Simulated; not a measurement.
# LaP: a single-point run

Aim: a sound single-point run of LaP. The structure is shown as the input types it.

Method: density functional or hybrid calculation with the settings of its input, plane waves (as first typed).

3 further runs of the same task are left out: 1 for a known fault of the program, 2 that didn't finish.

## Step 1: The structure to begin with

The structure is cubic, space group Fm-3m (No. 225). Conventional cell: a = 6.075 Å, b = 6.075 Å, c = 6.075 Å, α = 90.00°, β = 90.00°, γ = 90.00°. La (site symmetry m-3m) is surrounded by 6 P at 3.04 Å. Around P (site symmetry m-3m) lie 6 La at 3.04 Å.

As a file:

```
CELL_PARAMETERS angstrom
0.00000 3.03744 3.03744
3.03744 0.00000 3.03744
3.03744 3.03744 0.00000
ATOMIC_POSITIONS crystal
La 0.00000 0.00000 0.00000
P 0.50000 0.50000 0.50000
```

## Step 2: The run

input.yaml reads:

```yaml
crystal:
  lattice:
    - [0.0, 3.0374441133, 3.0374441133]
    - [3.0374441133, 0.0, 3.0374441133]
    - [3.0374441133, 3.0374441133, 0.0]
  atoms:
    - { symbol: La, position: [0.0, 0.0, 0.0] }
    - { symbol: P, position: [0.5, 0.5, 0.5] }
kpoints:
  mp_grid: { grid: [6, 6, 6] }
hamiltonian:
  xc: r2scan
scf:
  occupations: { method: fermi_dirac, width: 0.02 }
  n_extra_bands: 4
  convergence: { dr2_threshold: 0.01 }
  max_iter: 97
output:
  forces: true
  stress: true
  eigenvalues: true
```

The run is started by

```
$ dft run input.yaml --threads 4 --pin off --max-ram 3686MiB --backend cpu --events-out ev --progress --plain --runs-dir out
```

What happens when this is run?

This run ends as converged, with warnings (force scf threshold loose, stress scf threshold loose). Its log warns: «scf.convergence.dr2_threshold = 1e-2 eV is looser than this run's default, which is 1e-7 eV or tighter. The error in the forces grows as the threshold's square root ...»

The threshold asked is loose, but the program put off the close and ended at dr2 = 3.7e-8, so little accuracy was lost here.

To check: delete scf.convergence.dr2_threshold (the default then holds).

Timing: of two timed runs behind this (inputs of 2 atoms), the shorter took 7.7 s of wall time and the longer 7.8 s, on 4 threads (processor not recorded). Among them: r2SCAN single point, 7.8 s. The program was a development build.
